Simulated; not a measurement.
Theory: DFT PBE, scalar-relativistic, plane waves, PAW. All cells share a 420 eV cutoff and Γ-centred k meshes spaced at most about 0.3 Å⁻¹ (about 0.25 or finer for metals, 2π included). No spin polarisation.

All energies are static (0 K, no zero-point motion).

Question: Which of these relaxed structures of Zn2S is the lowest in energy?
A.

```
Zn S
1.0
     4.20244    0.00000    0.00000
    -2.10122    3.63942    0.00000
     0.00000    0.00000    3.57199
Zn S
2 1
Direct
  0.33333 0.66667 0.50000
  0.66667 0.33333 0.50000
  0.00000 0.00000 0.00000
```

B.

```
Zn S
1.0
     3.51794    0.00000    0.00000
    -1.75897    3.04663    0.00000
     0.00000    0.00000    4.85811
Zn S
2 1
Direct
  0.33333 0.66667 0.30536
  0.66667 0.33333 0.69464
  0.00000 0.00000 0.00000
```

C.

```
Zn S
1.0
     7.07300    0.00000    0.00000
    -3.53650    6.12540    0.00000
     0.00000    0.00000    3.67003
Zn S
6 3
Direct
  0.27724 0.00000 0.00000
  0.72276 0.72276 0.00000
  0.00000 0.27724 0.00000
  0.58586 0.00000 0.50000
  0.41414 0.41414 0.50000
  0.00000 0.58586 0.50000
  0.33333 0.66667 0.00000
  0.66667 0.33333 0.00000
  0.00000 0.00000 0.50000
```

Answer: B. The next of these, C, lies 0.35 eV/atom higher. Forms: B anti-cadmium iodide type, P-3m1; C P-62m; A AlB2 type, P6/mmm. Counting S atoms around Zn (those within 1.25 times the shortest such distance or 1.15 times the sum of covalent radii; the shortest distance is added where it is long for a bond; a slash parts the counts of unlike sites): B has Zn 3; C has Zn 4/5 from 2.8 Å; A has Zn 6 from 3.0 Å. All come from invented guesses.

Cells relaxed within their symmetry can be saddle points. Some types were kept out of the candidates beforehand, so the set may lack a known form.
